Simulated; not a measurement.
# Structures of Ta3Si2: which is lowest?

Plane-wave DFT with scalar-relativistic PAW potentials, cutoff 420 eV, Γ-centred meshes chosen by cell and gap, Gaussian smearing with energies taken to zero width. Every cell was relaxed (cell and atoms) in a run of its own, within the symmetry of its start. Functional: PBE.

Relaxed structures (starts from databases or built by putting these elements on another compound's sites):
A. Pn-3m, 10 atoms in the computed cell, a = 5.927 Å; sites (symmetry × multiplicity) Ta -42.m × 6, Si .-3m × 4; start: built
B. R-3m, 5 atoms in the computed cell, a = 3.448 Å, c = 25.506 Å; sites (symmetry × multiplicity) Ta -3m × 3 + 3m × 6, Si 3m × 6; start: built
C. P-3m1, 5 atoms in the computed cell, a = 4.020 Å, c = 6.378 Å; sites (symmetry × multiplicity) Ta -3m. × 1 + 3m. × 2, Si 3m. × 2; start: built

Question: Rank them by energy. Could pressure change the order?

Answer:
| structure | group | E − E(lowest) (meV/atom) | V (Å³/atom) | gap on mesh (eV) |
| --- | --- | --- | --- | --- |
| B | R-3m | 0.0 | 17.51 | 0.00 |
| C | P-3m1 | 11.3 | 17.86 | 0.00 |
| A | Pn-3m | 391 | 20.82 | 0.00 |

B is lowest, 11 meV/atom under C. The lowest is also the densest of these, so pressure wouldn't bring one of the others in at first order. Other structures may lie lower than all of these, and vibrations aren't counted.

Spin-orbit coupling is left out, which matters for the bands of heavy elements.

Timing: 3 timed runs behind this (PBE cell relaxation; inputs of 5 to 10 atoms) took 60 to 88 s of wall time each, on one thread of Arm Neoverse V1 or Arm Neoverse V2 (where recorded). Launch command of the longest: `dft run input.yaml --threads 1 --pin off --max-ram 2560MiB --backend cpu --events-out ev --progress --plain --runs-dir out`. Some hosts were shared with other jobs. The program was a development build.
